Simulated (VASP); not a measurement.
A run of VASP 6.6.1 is set up as follows.

File INCAR:

```
SYSTEM = AsH3
  PREC = Accurate
  ENCUT = 400
  EDIFF = 1E-7
  ISMEAR = 0
  SIGMA = 0.01
  LREAL = .False.
  LASPH = .True.
  NELM = 80
  ALGO = Normal
  ISIF = 2
  LWAVE = .False.
  LCHARG = .False.
  GGA = PE
  IVDW = 12
  IBRION = 2
  NSW = 120
  EDIFFG = -0.03
  ISYM = 0
```

File KPOINTS:

```
regular mesh
0
Gamma
  1 1 1
  0 0 0
```

POSCAR

```
AsH3
1.0
   12.5572003111      0.0000000000      0.0000000000
    0.0000000000     13.0572003111      0.0000000000
    0.0000000000      0.0000000000     13.5572003111
As H
1 3
Selective dynamics
Direct
    0.5242353622      0.5072092104      0.4572508723  F F F
    0.5223909347      0.4149429017      0.5226328883  T T T
    0.5459697509      0.5724958428      0.5456557884  T T T
    0.4074039522      0.5206692644      0.4744604510  T T T
```

Potentials or basis: VASP PAW PBE potentials, release 64 (As, H).

The run is started by

```console
$ cat potpaw_PBE.64/As/POTCAR potpaw_PBE.64/H/POTCAR > POTCAR
$ mpirun -np 4 vasp_gam > vasp.out
```

Question: Predict the gap between the frontier levels.

Answer: 6.00 eV.

Question: What does it give for the energy gained by relaxing?

Answer: 13.5 meV/atom.

Question: Estimate the dispersion energy per atom.

Answer: -0.010 eV.

Step by step:
```csv
step,energy change (eV),largest force (eV/Å),pressure (GPa)
1,0.0000,1.0933,0.07
2,-0.0513,0.1134,0.00
3,-0.0522,0.1839,-0.01
4,-0.0528,0.1578,-0.01
5,-0.0541,0.0803,-0.01
```

As with any semilocal functional, this PBE gap is likely too small.

Cost: the PBE+D3(BJ) relaxation behind this (4 atoms in its input) took 69 s on 4 MPI ranks of Intel Xeon Platinum 8488C (Sapphire Rapids). The host was shared, so the time is rough.
